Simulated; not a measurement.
# Thickness series of a W/AlN/W junction

How fast does the current through W/AlN/W fall with each added layer? Both electrodes are W bcc(001); the barrier is AlN zinc blende(001) (N and N faces). In the first transport cell, after relaxation, the nearest pair of electrode and barrier is W–N at 2.52 Å, at a slant, at the lower face and W–N at 2.52 Å, at a slant, at the upper one. All share a net of side 3.17 Å, which strains the lower electrode by +0.0 % and the barrier by +1.9 %, against typed lattice constants near PBE's. The first steps treat the bulk electrodes alone.

Program: an electronic-structure code. Level of theory: PBE DFT, plane waves, PAW files, in the first sound run; inputs show where later runs differ. Results are calculated unless marked as measured.

### 1. Starting point

The structure is cubic, space group Im-3m (No. 229). The conventional cell has a = 3.170 Å, b = 3.170 Å, c = 3.170 Å, α = 90.00°, β = 90.00°, γ = 90.00°. Nearest to W lie 8 W at 2.75 Å.

### 2. Layer spacing of the electrode

The electrode is held to the junction's net and relaxed along the normal; its spacing is used for the ideal lead layers.

The input, input.yaml:

```yaml
crystal:
  lattice:
    - [3.17, 0.0, 0.0]
    - [0.0, 3.17, 0.0]
    - [0.0, 0.0, 3.17]
  atoms:
    - { symbol: W, position: [0.0, 0.0, 0.0] }
    - { symbol: W, position: [0.5, 0.5, 0.5] }
kpoints:
  mp_grid: { grid: [10, 10, 10] }
scf:
  occupations: { method: fermi_dirac, width: 0.1 }
  max_iter: 150
hamiltonian:
  xc: pbe
relax:
  f_tol: 0.01
  max_steps: 40
  cell: { fix: [a, b, angles] }
```

Launch:

```console
$ dft run input.yaml --threads 4 --pin off --max-ram 12288MiB --backend cpu --events-out ev --progress --plain --runs-dir out
```

Numbers of over 12 decimals in the logs are rounded to 6 here.

The log of the run:

```text
Warning: crystal.symmetry: narrowed to the stabiliser of the fixed cell quantities (relax.cell.fix) — unitary ops 96 → 32. The narrowing is safe, since a smaller group never makes results wrong: the run goes on under it, on as many k-points as the starting group would need, or more. Excluded: 64 operations that would move a fixed cell quantity at a test strain (relax.cell.fix fixes a, b, alpha, beta, gamma). The cell can leave their symmetry as it relaxes.
Engine: dft, x86_64-unknown-linux-gnu
Pseudopotentials: kind: paw
Pseudopotential: W, paw, valence charge 14, recommended cutoff 420 eV (normal), W.paw
Functional definition: PBE
  parameter kappa = 0.804
  parameter beta = 0.066725
  exchange = pbe_x(kappa = kappa, mu = beta*pi^2/3)
  correlation = pbe_c(beta = beta)
Crystal: 2 atoms, lattice volume = 31.855 Å³
Basis set: ecut = 420 eV, 619 PW (Γ), exchange–correlation on 48×48×48 points (8 copies of the dense FFT grid, shifted against one another)
Bands: 18, of which v1, the nominal top of the filled ones, is band 14 counted from 1 (13 counted from 0)
Symmetry: 32 space group operations
k-points: 126 of 1000
Non-local potential: W, projectors of the file, l = 0: 3, l = 1: 2, l = 2: 2, l = 3: 1
PAW form: soft (Blöchl's): semilocal exchange-correlation on the pseudo side does not see the compensation charge
PAW one-centre angular grid: W, 590 points (default); XC on 64 Gauss nodes
Initial density: superposition of atomic densities (neutral atoms: chi_scale 0, normalization atom), corrected by the library's trained network
Initial wavefunctions: pseudopotential atomic-orbital guess
Functional: x = pbe(κ = 0.804, μ = 0.219515), c = pbe(β = 0.066725)
SCF iter   1: F=—  HF=-20769.658189 eV  |F-HF|=—  |Δ(HF+E_count)|=         —  Δρ=1.65e-3  dr2=3.03e-4  ethr=1.77e-3  ⟨swp⟩=5.0  Hψ=9307  notcnv=0
preconditioner: auto → none  [metal: Δε(μ)=0.165 eV  Ē_g=5.609 eV  σ=0.100 eV  W_gap=0.38  n_scr=6 (ndim 8)  ℏωp=22.8 eV  f_vac=0.000  D(μ)=0.81/eV (n_scr^D=6)  sad-step TF]
SCF iter   2: F=—  HF=-20769.659035 eV  |F-HF|=—  |Δ(HF+E_count)|=   8.46e-4  Δρ=1.01e-3  dr2=1.26e-4  ethr=1.08e-6  ⟨swp⟩=2.4  Hψ=5081  notcnv=0
SCF iter   3: F=—  HF=-20769.659093 eV  |F-HF|=—  |Δ(HF+E_count)|=   5.79e-5  Δρ=2.69e-4  dr2=1.21e-5  ethr=4.48e-7  ⟨swp⟩=2.0  Hψ=3898  notcnv=0
SCF iter   4: F=—  HF=-20769.659083 eV  |F-HF|=—  |Δ(HF+E_count)|=   9.82e-6  Δρ=1.07e-4  dr2=1.50e-6  ethr=4.31e-8  ⟨swp⟩=3.0  Hψ=4136  notcnv=0
iter 5 did not close the SCF: its close was put off for the readings that it lacked (scf_convergence_deferred on its scf_iter line)
SCF iter   5: F=-20769.659082 eV  HF=-20769.659082 eV  |F-HF|=1.31e-9  |Δ(HF+E_count)|=   4.22e-7  Δρ=5.40e-6  dr2=4.91e-9  ethr=5.37e-9  ⟨swp⟩=2.1  Hψ=3786  notcnv=0
SCF iter   6: F=-20769.659082 eV  HF=-20769.659082 eV  |F-HF|=2.51e-10  |Δ(HF+E_count)|=  1.56e-10  Δρ=1.63e-6  dr2=3.26e-10  ethr=1.75e-11  ⟨swp⟩=1.6  Hψ=6948  notcnv=0
SCF 1 converged in 6 iterations: F = -20769.659082 eV  dr2 = 3.26e-10
  greatest PAW one-centre occupation: 1.000 electrons in one spin orbital (limit 2), on the W atom at site 1 (counted from 0), in its partial waves of l = 0
relax step   1: F+E_penalty+E_count = -20769.65908245 eV  Δ(F+E_penalty+E_count) = +0.000e0 eV  max|allowed force component| = 1.499e-29 eV/Å  Δτ_max = 0.0000 Å  P = +4.091 GPa  Ω = 31.855 Å³  fix = [a, b, alpha, beta, gamma]  reactions: a +4.091, b +4.091 GPa  (6 SCF iters, dr2 threshold 1.00e-7 eV, accepted)
Crystal: 2 atoms, lattice volume = 32.844 Å³
Basis set: ecut = 420 eV, 643 PW (Γ), exchange–correlation on 48×48×48 points (8 copies of the dense FFT grid, shifted against one another)
Initial density: handed on by an earlier stage of this run
Initial wavefunctions: those handed on with the density
iter 1 solved again at ethr=4.33e-6 eV; its pass at ethr=3.10e-3 eV (dr2=1.21e-3 eV) is discarded
SCF iter   1: F=—  HF=-20769.634555 eV  |F-HF|=—  |Δ(HF+E_count)|=         —  Δρ=3.27e-3  dr2=1.28e-3  ethr=4.33e-6  ⟨swp⟩=2.6  Hψ=14407  notcnv=0
preconditioner: auto → none  [metal: Δε(μ)=0.021 eV  Ē_g=5.422 eV  σ=0.100 eV  W_gap=0.05  n_scr=6 (ndim 8)  ℏωp=22.4 eV  f_vac=0.000  D(μ)=0.90/eV (n_scr^D=6)]
SCF iter   2: F=—  HF=-20769.634516 eV  |F-HF|=—  |Δ(HF+E_count)|=   3.88e-5  Δρ=1.55e-3  dr2=2.61e-4  ethr=4.33e-6  ⟨swp⟩=1.0  Hψ=2270  notcnv=0
SCF iter   3: F=—  HF=-20769.634554 eV  |F-HF|=—  |Δ(HF+E_count)|=   3.72e-5  Δρ=1.40e-4  dr2=2.20e-6  ethr=9.33e-7  ⟨swp⟩=1.0  Hψ=2270  notcnv=0
SCF iter   4: F=—  HF=-20769.634553 eV  |F-HF|=—  |Δ(HF+E_count)|=   9.04e-7  Δρ=1.26e-5  dr2=3.05e-8  ethr=7.87e-9  ⟨swp⟩=2.7  Hψ=3699  notcnv=0
iter 5 did not close the SCF: its close was put off for the readings that it lacked (scf_convergence_deferred on its scf_iter line)
SCF iter   5: F=-20769.634553 eV  HF=-20769.634553 eV  |F-HF|=7.13e-10  |Δ(HF+E_count)|=   8.73e-9  Δρ=4.30e-6  dr2=1.40e-9  ethr=1.09e-10  ⟨swp⟩=2.0  Hψ=3827  notcnv=0
SCF iter   6: F=-20769.634553 eV  HF=-20769.634553 eV  |F-HF|=1.09e-11  |Δ(HF+E_count)|=  7.64e-10  Δρ=5.54e-7  dr2=2.43e-11  ethr=4.98e-12  ⟨swp⟩=1.2  Hψ=5211  notcnv=0
SCF 2 converged in 6 iterations: F = -20769.634553 eV  dr2 = 2.43e-11
relax step   2: F+E_penalty+E_count = -20769.63455279 eV  Δ(F+E_penalty+E_count) = +2.453e-2 eV  max|allowed force component| = 3.106e-30 eV/Å  Δτ_max = 0.0000 Å  P = -4.963 GPa  Ω = 32.844 Å³  energy of the carried Pulay correction = -4.625e-4 eV  fix = [a, b, alpha, beta, gamma]  (6 SCF iters, dr2 threshold 2.00e-7 eV, rejected (line search))
Crystal: 2 atoms, lattice volume = 32.119 Å³
iter 1 solved again at ethr=2.24e-6 eV; its pass at ethr=3.10e-3 eV (dr2=6.28e-4 eV) is discarded
SCF iter   1: F=—  HF=-20769.661981 eV  |F-HF|=—  |Δ(HF+E_count)|=         —  Δρ=2.39e-3  dr2=6.54e-4  ethr=2.24e-6  ⟨swp⟩=2.5  Hψ=14244  notcnv=0
preconditioner: auto → none  [metal: Δε(μ)=0.132 eV  Ē_g=5.560 eV  σ=0.100 eV  W_gap=0.31  n_scr=6 (ndim 8)  ℏωp=22.7 eV  f_vac=0.000  D(μ)=0.81/eV (n_scr^D=6)]
SCF iter   2: F=—  HF=-20769.661963 eV  |F-HF|=—  |Δ(HF+E_count)|=   1.88e-5  Δρ=1.14e-3  dr2=1.35e-4  ethr=2.24e-6  ⟨swp⟩=1.0  Hψ=2270  notcnv=0
SCF iter   3: F=—  HF=-20769.661983 eV  |F-HF|=—  |Δ(HF+E_count)|=   2.01e-5  Δρ=9.91e-5  dr2=1.04e-6  ethr=4.81e-7  ⟨swp⟩=1.0  Hψ=2270  notcnv=0
SCF iter   4: F=—  HF=-20769.661979 eV  |F-HF|=—  |Δ(HF+E_count)|=   4.07e-6  Δρ=9.46e-6  dr2=1.45e-8  ethr=3.73e-9  ⟨swp⟩=2.6  Hψ=3747  notcnv=0
SCF iter   5: F=—  HF=-20769.661979 eV  |F-HF|=—  |Δ(HF+E_count)|=   2.98e-9  Δρ=3.26e-6  dr2=7.41e-10  ethr=5.19e-11  ⟨swp⟩=2.0  Hψ=3837  notcnv=0
SCF iter   6: F=-20769.661979 eV  HF=-20769.661979 eV  |F-HF|=0.00e0  |Δ(HF+E_count)|=  4.37e-10  Δρ=3.38e-7  dr2=8.27e-12  ethr=1.00e-12  ⟨swp⟩=5.0  Hψ=10926  notcnv=0
SCF 3 converged in 6 iterations: F = -20769.661979 eV  dr2 = 8.27e-12
relax step   3: F+E_penalty+E_count = -20769.66197866 eV  Δ(F+E_penalty+E_count) = -2.896e-3 eV  max|allowed force component| = 9.072e-30 eV/Å  Δτ_max = 0.0000 Å  P = +1.497 GPa  Ω = 32.119 Å³  energy of the carried Pulay correction = -1.248e-4 eV  fix = [a, b, alpha, beta, gamma]  reactions: a +2.435, b +2.435 GPa  (6 SCF iters, accepted)
[...]
relax step   4: F+E_penalty+E_count = -20769.66201674 eV  Δ(F+E_penalty+E_count) = -3.808e-5 eV  max|allowed force component| = 3.057e-30 eV/Å  Δτ_max = 0.0000 Å  P = +1.718 GPa  Ω = 32.096 Å³  energy of the carried Pulay correction = -1.140e-4 eV  fix = [a, b, alpha, beta, gamma]  reactions: a +2.577, b +2.577 GPa  (6 SCF iters, dr2 threshold 2.00e-7 eV, accepted)
Initial wavefunctions: pseudopotential atomic-orbital guess (no wavefunctions were taken with the density)
iter 1 solved again at ethr=1.42e-8 eV; its pass at ethr=3.10e-3 eV (dr2=3.96e-6 eV) is discarded
SCF iter   1: F=—  HF=-20769.662139 eV  |F-HF|=—  |Δ(HF+E_count)|=         —  Δρ=2.64e-5  dr2=3.15e-8  ethr=1.42e-8  ⟨swp⟩=3.8  Hψ=16801  notcnv=0
SCF iter   2: F=—  HF=-20769.662135 eV  |F-HF|=—  |Δ(HF+E_count)|=   4.36e-6  Δρ=1.30e-5  dr2=6.94e-9  ethr=1.12e-10  ⟨swp⟩=2.9  Hψ=4229  notcnv=0
SCF iter   3: F=—  HF=-20769.662135 eV  |F-HF|=—  |Δ(HF+E_count)|=   4.71e-9  Δρ=8.36e-7  dr2=7.27e-11  ethr=2.48e-11  ⟨swp⟩=2.9  Hψ=4154  notcnv=0
iter 4 did not close the SCF: its close was put off for the readings that it lacked (scf_convergence_deferred on its scf_iter line)
SCF iter   4: F=-20769.662135 eV  HF=-20769.662135 eV  |F-HF|=1.09e-11  |Δ(HF+E_count)|=  2.18e-11  Δρ=1.90e-7  dr2=3.02e-12  ethr=1.00e-12  ⟨swp⟩=1.3  Hψ=2535  notcnv=0
iter 5 did not close the SCF: its close was put off for the readings that it lacked (scf_convergence_deferred on its scf_iter line)
SCF iter   5: F=-20769.662135 eV  HF=-20769.662135 eV  |F-HF|=0.00e0  |Δ(HF+E_count)|=  1.46e-11  Δρ=2.80e-8  dr2=9.61e-14  ethr=1.00e-12  ⟨swp⟩=1.0  Hψ=2268  notcnv=0
iter 6 did not close the SCF: its close was put off for the readings that it lacked (scf_convergence_deferred on its scf_iter line)
SCF iter   6: F=-20769.662135 eV  HF=-20769.662135 eV  |F-HF|=0.00e0  |Δ(HF+E_count)|=  3.64e-12  Δρ=3.90e-9  dr2=1.61e-15  ethr=1.00e-12  ⟨swp⟩=1.0  Hψ=2268  notcnv=0
iter 7 did not close the SCF: its close was put off for the readings that it lacked (scf_convergence_deferred on its scf_iter line)
SCF iter   7: F=-20769.662135 eV  HF=-20769.662135 eV  |F-HF|=1.09e-11  |Δ(HF+E_count)|=  1.09e-11  Δρ=6.73e-10  dr2=1.54e-16  ethr=1.00e-12  ⟨swp⟩=1.0  Hψ=2268  notcnv=0
SCF iter   8: F=-20769.662135 eV  HF=-20769.662135 eV  |F-HF|=3.64e-12  |Δ(HF+E_count)|=  3.64e-12  Δρ=1.07e-10  dr2=3.00e-18  ethr=1.00e-12  ⟨swp⟩=2.3  Hψ=5771  notcnv=0
SCF 5 converged in 8 iterations: F = -20769.662135 eV  dr2 = 3.00e-18
relax step   5: F+E_penalty+E_count = -20769.66213493 eV  Δ(F+E_penalty+E_count) = -1.182e-4 eV  max|allowed force component| = 7.741e-30 eV/Å  Δτ_max = 0.0000 Å  P = +1.717 GPa  Ω = 32.096 Å³  fix = [a, b, alpha, beta, gamma]  reactions: a +2.576, b +2.576 GPa  stress off target by 3.58e-4 GPa on what of the cell is left free  SCF on the basis re-selected at this cell (its energy is not comparable with the rows above)  (8 SCF iters)
basis re-selected at this cell: Δ(F+E_penalty+E_count) = -1.182e-4 eV, ΔP = -0.001 GPa vs the last step (what re-selecting the basis moved, of the pressure what is left beyond the Pulay correction that the steps carried, after the strain that the cell walked since its last selection, with what the two solves' SCF thresholds leave and, on support functions, any second-order correction that the steps lacked; it is no m [...]
SCF converged after 8 iterations
Free energy (F): -20769.662135 eV
Harris-Foulkes:  -20769.662135 eV  (|F-HF|=3.64e-12)
Internal energy: -20769.634300 eV  (E = F + TS)
E sigma→0 (E₀):  -20769.648217 eV
Entropy (-TS):   -0.027835 eV (-13.917 meV/atom)
Fermi energy:    22.295164 eV
--- Per-component energies (eV) ---
  E_band       = -171.309411
  E_kinetic    = 899.528471
  E_local      = -1214.069933  (includes V_loc(G=0)·N_el)
  E_nonlocal   = 0.543098
  E_hartree    = 434.996127
  E_xc         = -533.852014
  E_vxc        = -477.538395  (∫ρ·V_xc dr)
  E_paw        = -17124.812304  (= ΣΔE_a)
  E_vpaw       = -249.764784  (= ΣTr[D̂ρ^β])
  E_aug_tail   = -0.000123  (compensation charges beyond the density's cutoff)
  E_ewald      = -3231.967623
  E_smearing   = -0.027835  (= −TS)
  E_closure    = 0.000000  (closes the sum)
  Σ components = -20769.662135   (vs F -20769.662135, Δ=0.00e0)
--- Forces (eV/Å), atoms counted from 1 ---
  atom   1  W      0.00000000     0.00000000     0.00000000
  atom   2  W     -0.00000000     0.00000000     0.00000000
  max |Σ_I F_I| component: 1.29e-29 eV/Å
--- Stress (GPa, compression-positive) ---
        2.575542      -0.000000       0.000000
       -0.000000       2.575542       0.000000
        0.000000       0.000000      -0.000358
  P = ⅓ Tr σ = 1.7169 GPa (17.169 kbar)
--- Relaxed structure (4 steps of the walk, 3 accepted, 1 SCFs on fresh bases) ---
  F+E_penalty+E_count = -20769.66213493 eV   max|allowed force component| = 7.741e-30 eV/Å   (the final SCF, on the basis selected at the relaxed cell)
  cell:  # Å, volume = 32.0960 Å³
    - [3.17, 0, 0.0]
    - [0, 3.17, 0.0]
    - [0.0, 0.0, 3.193983]
  atoms:
    - { symbol: W, position: [0.0, 0.0, 0.0] }
    - { symbol: W, position: [0.5, 0.5, 0.5] }
```

It took 2.5 s on 4 threads of Intel Xeon Platinum 8559C (Emerald Rapids), shared host; peak memory 0.44 GiB.

The steps of the relaxation:

| step | energy less that of the first step (eV) | largest force component (eV/Å) | pressure (GPa) | volume (Å³) |
| --- | --- | --- | --- | --- |
| 1 | 0.0000 | 0.0000 | 4.09 | 31.86 |
| 2 | 0.0245 | 0.0000 | -4.96 | 32.84 |
| 3 | -0.0029 | 0.0000 | 1.50 | 32.12 |
| 4 | -0.0029 | 0.0000 | 1.72 | 32.10 |
| 5* | -0.0031 | 0.0000 | 1.72 | 32.10 |

Relaxation steps marked * repeat the geometry before them on a plane-wave basis chosen anew for their cell, so energy and pressure can jump there. Relaxation step 2 was tried and not accepted.

```
     cell as run  before  after  change
           a (Å)   3.170  3.170  +0.0 %
           b (Å)   3.170  3.170  +0.0 %
           c (Å)   3.170  3.194  +0.8 %
volume (Å³/atom)   15.93  16.05  +0.8 %
```

Final coordinates:

```xyz
2
Lattice="3.1700 0.0000 0.0000 0.0000 3.1700 0.0000 0.0000 0.0000 3.1940" Properties=species:S:1:pos:R:3 pbc="T T T"
W     0.0000    0.0000    0.0000
W     1.5850    1.5850    1.5970
```

This step gave:

```yaml
free_energy: -20769.6621 eV
fermi_energy: 22.30 eV
pressure: 1.717 GPa
```

The cell grew by 0.8 % in volume.

(Continued in part 2 of 7.)

[Logs are printed without paths, hosts, clocks, repeated set-up lines and the standing remarks that a program may print on its own settings, such as how far it seeks lower states.]

[Hosts, paths, dates, database ids (printed as entryN), source tags and the programs' standing remarks are cut or masked in the printed files.]
